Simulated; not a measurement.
Input and command of a calculation (plane waves; scalar-relativistic PAW potentials unless the input names others):

```yaml
crystal:
  lattice:
    - [4.5066411276, 0.0, 0.0]
    - [0.0, 4.2645101364, 0.0]
    - [0.0, 0.0, 30.0]
  atoms:
    - { symbol: Sn, position: [0.0679570972, 0.25, 0.5476783159] }
    - { symbol: Sn, position: [0.5679570972, 0.75, 0.4523216841] }
    - { symbol: Se, position: [0.4920429028, 0.75, 0.5424829733] }
    - { symbol: Se, position: [-0.0079570972, 0.25, 0.4575170267] }
  periodic: [true, true, false]
basis:
  ecutwfc: 420
kpoints:
  mp_grids: { grid: [6, 8, 1] }
hamiltonian:
  xc: pbe
  dispersion: d3bj
scf:
  occupations: { method: gaussian, width: 0.02 }
  max_iter: 50
output:
  forces: true
  eigenvalues: true
  stress: true
efield:
  axis: 3
  amplitude: 0.35
```

```bash
dft run input.yaml --threads 2 --pin off --max-ram 5120MiB --backend cpu --events-out ev --progress --plain --runs-dir out
```

Problem. What is wrong with this input?

Solution. The program refuses it, because of a misspelt key (the key kpoints.mp_grid typed as mp_grids). With the key spelt rightly it is accepted.

Abridged log:
```
Error: YAML parse error: error: line 15 column 3: unknown field `mp_grids`, expected one of mp_grid, list, band_path, initial_grid, further_shifts
  --> <input>:15:3
   |
13 |   ecutwfc: 420
14 | kpoints:
15 |   mp_grids: { grid: [6, 8, 1] }
   |   ^ unknown field `mp_grids`, expected one of mp_grid, list, band_path, initial_grid, further_shifts
16 | hamiltonian:
17 |   xc: pbe
   |
```